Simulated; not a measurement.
## Er (hcp)

The computed numbers are results of PBE, scalar-relativistic (collinear spin) in a plane-wave PAW code at 420 eV, 14×14×4 k-mesh, Gaussian smearing of 0.05 eV. The datasets are the program's generated set soft_2.

```
Er
1.0
     3.63026    0.00000    0.00000
    -1.81513    3.14390    0.00000
     0.00000    0.00000   11.76613
Er
4
Direct
  0.33333 0.66667 0.37605
  0.66667 0.33333 0.12395
  0.33333 0.66667 0.87605
  0.66667 0.33333 0.62395
```

Magnetic state: antiferromagnetic, site spin moments Er 2.51, -2.51 μB.

Q: Which orbitals carry the states at the Fermi level, and how many states are there?

A: Within 0.1 eV of it: Er 4f 85 %, Er 5d 14 % (shares among the projected shells). The Fermi level sits on a steep edge: the density of states is 17.6, 32.1 and 69.4 states/eV per cell at −0.1, 0 and +0.1 eV.

Density of states (tetrahedra, averaged over 0.4 eV; states/eV per cell of 4 atoms; energy in eV from the Fermi level; projections on Löwdin-orthogonalised atomic orbitals, summed over sites):

| E | total | Er 4f down | Er 4f up | Er 5d up | Er 5d down | Er 6s |
| --- | --- | --- | --- | --- | --- | --- |
| -5.25 | 0.0 | 0.0 | 0.0 | 0.0 | 0.0 | 0.0 |
| -4.85 | 0.3 | 0.0 | 0.0 | 0.0 | 0.0 | 0.2 |
| -4.45 | 0.5 | 0.0 | 0.0 | 0.0 | 0.0 | 0.4 |
| -4.05 | 0.6 | 0.0 | 0.0 | 0.1 | 0.1 | 0.5 |
| -3.65 | 0.8 | 0.0 | 0.0 | 0.1 | 0.1 | 0.5 |
| -3.25 | 20.6 | 9.7 | 9.7 | 0.2 | 0.2 | 0.6 |
| -2.85 | 11.4 | 5.1 | 5.1 | 0.3 | 0.3 | 0.6 |
| -2.45 | 13.6 | 6.0 | 6.0 | 0.4 | 0.4 | 0.7 |
| -2.05 | 30.3 | 14.0 | 14.0 | 0.7 | 0.7 | 0.7 |
| -1.65 | 3.4 | 0.1 | 0.1 | 1.2 | 1.2 | 0.6 |
| -1.25 | 20.6 | 8.8 | 8.8 | 1.3 | 1.3 | 0.4 |
| -0.85 | 25.2 | 11.0 | 11.0 | 1.3 | 1.3 | 0.3 |
| -0.45 | 4.0 | 0.2 | 0.2 | 1.7 | 1.7 | 0.1 |
| -0.05 | 31.4 | 12.9 | 12.9 | 2.6 | 2.6 | 0.2 |
| 0.35 | 10.4 | 1.7 | 1.7 | 3.2 | 3.2 | 0.3 |
| 0.75 | 4.8 | 0.2 | 0.2 | 2.0 | 2.0 | 0.2 |
| 1.15 | 3.4 | 0.1 | 0.1 | 1.5 | 1.5 | 0.1 |
| 1.55 | 8.2 | 0.1 | 0.1 | 3.4 | 3.4 | 0.5 |
| 1.95 | 7.0 | 0.0 | 0.0 | 3.1 | 3.1 | 0.5 |
| 2.35 | 5.5 | 0.0 | 0.0 | 2.5 | 2.5 | 0.3 |
| 2.75 | 5.7 | 0.0 | 0.0 | 2.7 | 2.7 | 0.1 |
| 3.15 | 3.6 | 0.0 | 0.0 | 1.7 | 1.7 | 0.1 |
| 3.55 | 3.2 | 0.0 | 0.0 | 1.5 | 1.5 | 0.1 |
| 3.95 | 3.4 | 0.0 | 0.0 | 1.6 | 1.6 | 0.1 |
| 4.35 | 3.2 | 0.0 | 0.0 | 1.5 | 1.5 | 0.2 |
| 4.75 | 3.7 | 0.0 | 0.0 | 1.6 | 1.6 | 0.3 |
| 5.15 | 5.6 | 0.0 | 0.0 | 2.2 | 2.2 | 0.8 |

Without a U the open 4f shell is pinned at the Fermi level, an artefact: in the real crystal it splits into occupied and empty levels away from it, and its large orbital moment is missing here. For elements this heavy, spin–orbit coupling would shift levels and gaps; it isn't included here. Site moments are of spin, integrated over atomic spheres.

The open shells may stand above their lowest state, and forces and pressures are less sure for it.
